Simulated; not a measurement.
Level of theory: DFT PBE, scalar-relativistic, plane waves, PAW. Several structures of Al₃BiO₃ were relaxed, and the powder pattern of one of them was computed from 10° to 70° in 2θ (λ = 1.5406 Å; lines under 1 % are left out).

Cu Kα1 powder pattern (kinematic, no thermal factors).
2θ (°) (relative intensity): 12.77 (37), 19.90 (76), 23.71 (100), 25.69 (16), 32.71 (43), 34.83 (9), 37.24 (48), 38.96 (9), 40.43 (13), 42.57 (22), 43.78 (25), 44.12 (21), 48.52 (17), 52.80 (1), 53.24 (10), 54.41 (11), 56.13 (20), 56.99 (10), 57.40 (9), 61.11 (16), 62.44 (9), 64.03 (4), 64.82 (9), 68.55 (6), 68.67 (6), 68.93 (11)

Question: Which structure gives it?
A. Space group Pm (No. 6), monoclinic, a = 6.555 Å, b = 3.240 Å, c = 6.674 Å, β = 90.4°. Al on its first site is surrounded by 1 O at 1.70 Å, 2 O at 1.87 Å and 1 Bi at 2.83 Å; Bi has 4 Al at 2.83–2.85 Å and 2 Bi at 3.24 Å; O on its first site is surrounded by 3 Al at 1.80–1.87 Å; 4 more sites not described.
B. Space group R3m (No. 160), trigonal, a = 7.450 Å, c = 6.601 Å. Al is surrounded by 3 O at 1.85–1.86 Å and 1 Bi at 2.81 Å; Bi is surrounded by 3 Al at 2.81 Å and 3 O at 2.96 Å; O has 3 Al at 1.85–1.86 Å, 2 O at 2.82 Å and 1 Bi at 2.96 Å.
C. Space group P31m (No. 157), trigonal, a = 5.148 Å, c = 6.929 Å. Al is surrounded by 3 O at 1.82–1.85 Å and 1 Bi at 2.81 Å; Bi has 3 Al at 2.81 Å; around O lie 3 Al at 1.82–1.85 Å.

Answer: C. Its strongest line, at 2θ = 23.71°, has d = λ/(2 sin θ) = 3.749 Å and is the (1 0 1) reflection of the conventional P31m cell with a = 5.148 Å, c = 6.929 Å. The others have their strongest lines at 13.5° (A); 30.8° (B).

The cells needn't be stable.
